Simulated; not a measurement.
A relaxation computed with an electronic-structure code, from input to last step.

```yaml
crystal:
  lattice:
    - [5.2987340247, 0.0, 0.0]
    - [-2.6493670124, 4.5888382733, 0.0]
    - [0.0, 0.0, 9.2570191782]
  atoms:
    - { symbol: Hf, position: [0.3333333333, 0.6666666667, 0.25] }
    - { symbol: Hf, position: [0.6666666667, 0.3333333333, 0.75] }
    - { symbol: Cl, position: [0.0, 0.0, 0.25] }
    - { symbol: Cl, position: [0.0, 0.0, 0.75] }
    - { symbol: Cl, position: [0.3333333333, 0.6666666667, 0.5833] }
    - { symbol: Cl, position: [0.6666666667, 0.3333333333, 0.0833] }
    - { symbol: Cl, position: [0.3333333333, 0.6666666667, 0.9167] }
    - { symbol: Cl, position: [0.6666666667, 0.3333333333, 0.4167] }
basis:
  ecutwfc: 420
kpoints:
  mp_grid: { grid: [6, 6, 2] }
hamiltonian:
  xc: pbe
scf:
  occupations: { method: gaussian, width: 0.1 }
  lower_state_search: "off"
output:
  forces: true
  stress: true
  eigenvalues: true
relax:
  adjacent_minimum: "off"
  f_tol: 0.04
  max_steps: 70
  cell: { stress_tol: 0.4 }
```

```bash
dft run input.yaml --threads 1 --pin off --max-ram 2560MiB --backend cpu --events-out ev --progress --plain --runs-dir out
```

The calculation used DFT PBE, scalar-relativistic, plane waves, PAW.

Of 7 frames 7 are shown, positions in Å and forces in eV/Å; the SCF threshold varies from step to step. Steps run on the plane waves of an earlier cell, with a Pulay correction in the pressure. The basis is chosen afresh for the last frame, the zero of the energies, and at times for earlier ones too; energy and pressure step there, also at an unchanged geometry.

```xyz
8
Lattice="5.2987 0.0000 0.0000 -2.6494 4.5888 0.0000 0.0000 0.0000 9.2570" Properties=species:S:1:pos:R:3:forces:R:3 pbc="T T T" step=1 free_energy_over_end_meV_per_atom=481.82 pressure_GPa=-11.60
Hf    0.0000    3.0592    2.3143    0.0000    0.0000    0.0000
Hf    2.6494    1.5296    6.9428    0.0000    0.0000    0.0000
Cl    0.0000    0.0000    2.3143    0.0000    0.0000    0.0000
Cl    0.0000    0.0000    6.9428    0.0000    0.0000    0.0000
Cl    0.0000    3.0592    5.3996    0.0000    0.0000   -0.9431
Cl    2.6494    1.5296    0.7711    0.0000    0.0000   -0.9431
Cl    0.0000    3.0592    8.4859    0.0000    0.0000    0.9431
Cl    2.6494    1.5296    3.8574    0.0000    0.0000    0.9431
8
Lattice="5.0850 0.0000 0.0000 -2.5425 4.4038 0.0000 0.0000 0.0000 8.8051" Properties=species:S:1:pos:R:3:forces:R:3 pbc="T T T" step=2 free_energy_over_end_meV_per_atom=200.69 pressure_GPa=-9.79
Hf    0.0000    2.9359    2.2013    0.0000    0.0000    0.0000
Hf    2.5425    1.4679    6.6038    0.0000    0.0000    0.0000
Cl    0.0000    0.0000    2.2013    0.0000    0.0000    0.0000
Cl    0.0000    0.0000    6.6038    0.0000    0.0000    0.0000
Cl    0.0000    2.9359    5.0503    0.0000    0.0000   -0.7795
Cl    2.5425    1.4679    0.6477    0.0000    0.0000   -0.7795
Cl    0.0000    2.9359    8.1574    0.0000    0.0000    0.7795
Cl    2.5425    1.4679    3.7548    0.0000    0.0000    0.7795
8
Lattice="4.9639 0.0000 0.0000 -2.4819 4.2988 0.0000 0.0000 0.0000 8.3620" Properties=species:S:1:pos:R:3:forces:R:3 pbc="T T T" step=3 free_energy_over_end_meV_per_atom=46.32 pressure_GPa=-5.95
Hf    0.0000    2.8659    2.0905    0.0000    0.0000    0.0000
Hf    2.4819    1.4329    6.2715    0.0000    0.0000    0.0000
Cl    0.0000    0.0000    2.0905    0.0000    0.0000    0.0000
Cl    0.0000    0.0000    6.2715    0.0000    0.0000    0.0000
Cl    0.0000    2.8659    4.7319    0.0000    0.0000   -0.4033
Cl    2.4819    1.4329    0.5509    0.0000    0.0000   -0.4033
Cl    0.0000    2.8659    7.8111    0.0000    0.0000    0.4033
Cl    2.4819    1.4329    3.6301    0.0000    0.0000    0.4033
8
Lattice="4.8856 0.0000 0.0000 -2.4428 4.2310 0.0000 0.0000 0.0000 7.9145" Properties=species:S:1:pos:R:3:forces:R:3 pbc="T T T" step=4 free_energy_over_end_meV_per_atom=6.47 pressure_GPa=0.83
Hf    0.0000    2.8207    1.9786    0.0000    0.0000    0.0000
Hf    2.4428    1.4103    5.9359    0.0000    0.0000    0.0000
Cl    0.0000    0.0000    1.9786    0.0000    0.0000    0.0000
Cl    0.0000    0.0000    5.9359    0.0000    0.0000    0.0000
Cl    0.0000    2.8207    4.4399    0.0000    0.0000    0.4112
Cl    2.4428    1.4103    0.4827    0.0000    0.0000    0.4112
Cl    0.0000    2.8207    7.4318    0.0000    0.0000   -0.4112
Cl    2.4428    1.4103    3.4746    0.0000    0.0000   -0.4112
8
Lattice="4.8627 0.0000 0.0000 -2.4313 4.2112 0.0000 0.0000 0.0000 8.0076" Properties=species:S:1:pos:R:3:forces:R:3 pbc="T T T" step=5 free_energy_over_end_meV_per_atom=0.61 pressure_GPa=-0.84
Hf    0.0000    2.8075    2.0019    0.0000    0.0000    0.0000
Hf    2.4313    1.4037    6.0057    0.0000    0.0000    0.0000
Cl    0.0000    0.0000    2.0019    0.0000    0.0000    0.0000
Cl    0.0000    0.0000    6.0057    0.0000    0.0000    0.0000
Cl    0.0000    2.8075    4.5319    0.0000    0.0000   -0.0879
Cl    2.4313    1.4037    0.5281    0.0000    0.0000   -0.0879
Cl    0.0000    2.8075    7.4796    0.0000    0.0000    0.0879
Cl    2.4313    1.4037    3.4757    0.0000    0.0000    0.0879
8
Lattice="4.8391 0.0000 0.0000 -2.4195 4.1908 0.0000 0.0000 0.0000 8.0144" Properties=species:S:1:pos:R:3:forces:R:3 pbc="T T T" step=6 free_energy_over_end_meV_per_atom=-0.29 pressure_GPa=-0.32
Hf    0.0000    2.7938    2.0036    0.0000    0.0000    0.0000
Hf    2.4195    1.3969    6.0108    0.0000    0.0000    0.0000
Cl    0.0000    0.0000    2.0036    0.0000    0.0000    0.0000
Cl    0.0000    0.0000    6.0108    0.0000    0.0000    0.0000
Cl    0.0000    2.7938    4.5321    0.0000    0.0000   -0.0044
Cl    2.4195    1.3969    0.5249    0.0000    0.0000   -0.0044
Cl    0.0000    2.7938    7.4895    0.0000    0.0000    0.0044
Cl    2.4195    1.3969    3.4823    0.0000    0.0000    0.0044
8
Lattice="4.8391 0.0000 0.0000 -2.4195 4.1908 0.0000 0.0000 0.0000 8.0144" Properties=species:S:1:pos:R:3:forces:R:3 pbc="T T T" step=7 free_energy_over_end_meV_per_atom=0.00 pressure_GPa=-0.32
Hf    0.0000    2.7938    2.0036    0.0000    0.0000    0.0000
Hf    2.4195    1.3969    6.0108    0.0000    0.0000    0.0000
Cl    0.0000    0.0000    2.0036    0.0000    0.0000    0.0000
Cl    0.0000    0.0000    6.0108    0.0000    0.0000    0.0000
Cl    0.0000    2.7938    4.5321    0.0000    0.0000   -0.0041
Cl    2.4195    1.3969    0.5249    0.0000    0.0000   -0.0041
Cl    0.0000    2.7938    7.4895    0.0000    0.0000    0.0041
Cl    2.4195    1.3969    3.4823    0.0000    0.0000    0.0041
```

The start puts this composition into another compound's structure type, which needn't suit it. At the end the space group is P6_3/mmc (tolerance 0.05 Å).

The run took 110 s on 1 thread of Intel(R) Xeon(R) Platinum 8259CL CPU @ 2.50GHz (Skylake/Cascade Lake), on a shared host, peak memory 0.59 GiB.

The k mesh is coarse. Spin–orbit coupling is left out, which can shift energies with elements as heavy as these.